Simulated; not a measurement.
What a change of settings does to a run on Ru

The structure comes from a relaxation in the same program, started in the fcc type, and has space group Fm-3m. Whether it is a known phase or the ground state wasn't checked.

First run: DFT, PBEsol, all-electron LAPW, scalar-relativistic.

Command: `dft run input.yaml --threads 1 --pin off --max-ram 2048MiB --backend cpu --events-out ev --progress --plain --runs-dir out` The run took about 9.5 s on 1 thread of a shared machine.

```yaml
crystal:
  lattice:
    - [0.0, 1.9054056433, 1.9054056433]
    - [1.9054056433, 0.0, 1.9054056433]
    - [1.9054056433, 1.9054056433, 0.0]
  atoms:
    - { symbol: Ru, position: [0.0, 0.0, 0.0] }
kpoints:
  mp_grid: { grid: [16, 16, 16] }
  band_path:
    path:
      - [0.0, 0.0, 0.0]
      - [0.5, 0.0, 0.5]
      - [0.625, 0.25, 0.625]
      - [0.375, 0.375, 0.75]
      - [0.0, 0.0, 0.0]
      - [0.5, 0.5, 0.5]
      - [0.5, 0.25, 0.75]
      - [0.5, 0.0, 0.5]
    npoints: 5
scf:
  occupations: { method: fermi_dirac, width: 0.05 }
hamiltonian:
  xc: pbesol
  pseudopotentials: { kind: all_electron, lapw: { basis_error: 0.00025 } }
output:
  forces: true
  stress: true
  eigenvalues: true
```

Result: converged; pressure -10.49 GPa; no gap on the k mesh; 6 SCF iterations.

The input is then changed:

```diff
@@ -21,10 +21,13 @@
 scf:
   occupations: { method: fermi_dirac, width: 0.05 }
+  mixing: { algorithm: broyden, beta: 0.7 }
 hamiltonian:
   xc: pbesol
   pseudopotentials: { kind: all_electron, lapw: { basis_error: 0.00025 } }
+  dispersion: d4
 output:
   forces: true
   stress: true
   eigenvalues: true
+accuracy: low
```

Predict the outcome of the changed run.

It converged; pressure -13.67 GPa; no gap on the k mesh; 6 SCF iterations.

The results part of its log:

```
SCF 1 converged in 6 iterations: F = -123233.187422 eV  dr2 = 1.76e-9
NSCF: frozen V_eff on 36 k-points
SCF converged after 6 iterations
Stability not checked: this state was not tested for a lower state beside it, because the mixer in use, unlike msr1, does not test its closes by its own steps (another_mixer; see scf.mixing.algorithm and scf.lower_state_search)
Free energy (F): -123233.187422 eV
Harris-Foulkes:  -123233.187422 eV  (|F-HF|=4.37e-11)
Internal energy: -123233.177882 eV  (E = F + TS)
E sigma→0 (E₀):  -123233.182652 eV
Entropy (-TS):   -0.009541 eV (-9.541 meV/atom)
Fermi energy:    24.989914 eV
--- Per-component energies (eV) ---
  E_band       = -4984.961292
  E_kinetic    = 128134.126682
  E_xc         = -3577.911790
  E_electrostatic = -247789.093153  (all electrons and nuclei)
  E_disp       = -0.299620  (pairwise vdW)
  E_smearing   = -0.009541  (= −TS)
  E_closure    = 0.000000  (closes the sum)
  E_atoms      = -123222.846137  (free atoms, spherical and without spin; not in F)
  Σ components = -123233.187422   (vs F -123233.187422, Δ=0.00e0)
  Basis errors (estimates in eV, not in F): energy 5.5e-5 per atom: plane waves 4.4e-5 (2.3e-5 summed), levels above the bands 1.6e-118, relativity 1.2e-8, radial functions 1.1e-5, core shells 2.8e-8; eigenvalues (radial functions only) 2.3e-7; not estimated: angular momenta, meshes, grids; target (lapw.basis_error) 2.5e-4; muffin-tin radii Ru 1.347 Å
--- Forces (eV/Å), atoms counted from 1 ---
  atom   1  Ru    -0.00000000     0.00000000    -0.00000000
  max |Σ_I F_I| component: 4.77e-31 eV/Å
--- Stress (GPa, compression-positive) ---
      -13.666470       0.000000       0.000000
        0.000000     -13.666470       0.000000
        0.000000       0.000000     -13.666470
  P = ⅓ Tr σ = -13.6665 GPa (-136.665 kbar)
--- Band table (eV; the first three rows and the last of 145) ---
  k-point 0: bands = ["-418.3896", "-418.3896", "-418.3896", "-244.7443", "-244.7443", "-244.7443", "-244.7317", "-244.7317", "-47.9582", "-17.3817", "-17.3817", "-17.3817", "17.0892", "22.4310", "22.4310", "22.4310", "24.8354", "24.8354", "39.7698", "45.2599"]
  k-point 1: bands = ["-418.3896", "-418.3896", "-418.3896", "-244.7443", "-244.7443", "-244.7443", "-244.7317", "-244.7317", "-47.9519", "-17.4219", "-17.3869", "-17.3869", "17.2528", "22.3455", "22.4998", "22.4998", "24.7915", "24.7915", "40.0397", "44.5213"]
  k-point 2: bands = ["-418.3896", "-418.3896", "-418.3896", "-244.7443", "-244.7443", "-244.7443", "-244.7317", "-244.7317", "-47.9339", "-17.5356", "-17.4019", "-17.4019", "17.7139", "22.1422", "22.6714", "22.6714", "24.7060", "24.7060", "40.7565", "43.0347"]
  k-point 144: bands = ["-418.3896", "-418.3896", "-418.3896", "-244.7443", "-244.7443", "-244.7442", "-244.7317", "-244.7317", "-47.7346", "-18.0455", "-18.0455", "-17.7618", "20.1400", "21.5667", "21.5667", "24.4796", "27.1651", "35.2459", "35.2459", "36.7293"]
```
